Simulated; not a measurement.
Level of theory: DFT PBE, scalar-relativistic, plane waves, PAW. Cutoff 420 eV, Γ-centred meshes of about 0.25 Å⁻¹ or finer for metals and 0.3 Å⁻¹ for insulators (2π included), Gaussian smearing. No spin polarisation.

These are static total energies at zero pressure.

Two relaxed structures of HfB2N4:

1.

```cif
data_structure
_symmetry_space_group_name_H-M 'Amm2'
_symmetry_Int_Tables_number 38
_cell_length_a 2.9454
_cell_length_b 8.6912
_cell_length_c 4.5698
_cell_angle_alpha 90.000
_cell_angle_beta 90.000
_cell_angle_gamma 90.000
_cell_volume 116.98
loop_
_atom_site_label
_atom_site_type_symbol
_atom_site_symmetry_multiplicity
_atom_site_Wyckoff_symbol
_atom_site_fract_x
_atom_site_fract_y
_atom_site_fract_z
_atom_site_occupancy
Hf1 Hf 2 a 0.00000 0.00000 0.66972 1
B1 B 4 e 0.50000 0.17735 0.12617 1
N1 N 4 d 0.00000 0.08821 0.23245 1
N2 N 4 e 0.50000 0.17181 0.79039 1
```

2.

```cif
data_structure
_symmetry_space_group_name_H-M 'P1'
_symmetry_Int_Tables_number 1
_cell_length_a 3.7197
_cell_length_b 4.4791
_cell_length_c 5.2462
_cell_angle_alpha 69.818
_cell_angle_beta 79.478
_cell_angle_gamma 67.199
_cell_volume 75.51
loop_
_atom_site_label
_atom_site_type_symbol
_atom_site_symmetry_multiplicity
_atom_site_Wyckoff_symbol
_atom_site_fract_x
_atom_site_fract_y
_atom_site_fract_z
_atom_site_occupancy
Hf1 Hf 1 a 0.30728 0.38849 0.79515 1
B1 B 1 a 0.50575 0.07562 0.40468 1
B2 B 1 a 0.57158 0.65925 0.16235 1
N1 N 1 a 0.67605 0.60251 0.88557 1
N2 N 1 a 0.39476 0.89165 0.69119 1
N3 N 1 a 0.54159 0.38681 0.39890 1
N4 N 1 a 0.50300 0.99567 0.16215 1
```

**Question.** Which form is favoured at zero pressure, and by what margin per atom?

**Answer.** Cell 2 is lower, by 131 meV/atom. Cell 1 has space group Amm2 (No. 38), 8.4 Å³/atom and a gap of 1.16 eV on its mesh; cell 2 has space group P1 (No. 1), 10.8 Å³/atom and a gap of 2.70 eV. Counting N atoms around B and Hf (those within 1.25 times the shortest such distance or 1.15 times the sum of covalent radii, 1.27 where that leaves under three; a plus sign parts nearer from farther groups), cell 1 has Hf 6+2, B 2+2 and cell 2 has Hf 6, B 3. Cell 1 and cell 2 both hold N–N pairs. The lower one is the more open, so pressure narrows the difference. In cell 1, Hf has 6 N at 2.14–2.17 Å, 2 N at 2.68 Å and 2 Hf at 2.95 Å; B is surrounded by 2 N at 1.51–1.54 Å and 2 N at 1.73 Å; N on its first site has 1 N at 1.53 Å, 2 B at 1.73 Å, 1 Hf at 2.14 Å, 4 N at 2.57–2.60 Å and 1 Hf at 2.68 Å; 1 more site not described. In cell 2, Hf is surrounded by 6 N at 2.10–2.36 Å and 1 B at 2.71 Å; B on its first site has 3 N at 1.44–1.51 Å, 2 B at 2.51–2.57 Å, 1 N at 2.67 Å and 1 Hf at 2.71 Å; around N on its first site lie 1 N at 1.50 Å, 1 B at 1.52 Å and 2 Hf at 2.14–2.20 Å; 4 more sites not described. Both come from trial cells of a structure search.

These runs have no spin–orbit coupling, which can matter for Hf. Kohn–Sham gaps at this level usually fall short of measured ones. With atoms moved at random, cell 2 came back. Cell 1 had no clear such test and can be a saddle point.

Wall times, where recorded: PBE cell relaxation (2 runs, 7 atoms), 24 s to 2.2 min each on one thread; PBE phonon run, 16 min on 3 threads. They ran on AMD EPYC 9R45 (Zen 5). Launch command of the longest: `dft run input.yaml --threads 3 --pin off --max-ram 7680MiB --backend cpu --events-out ev --progress --plain --runs-dir out`. This isn't a like-for-like benchmark. The hosts were shared with other jobs. The program was a development build.
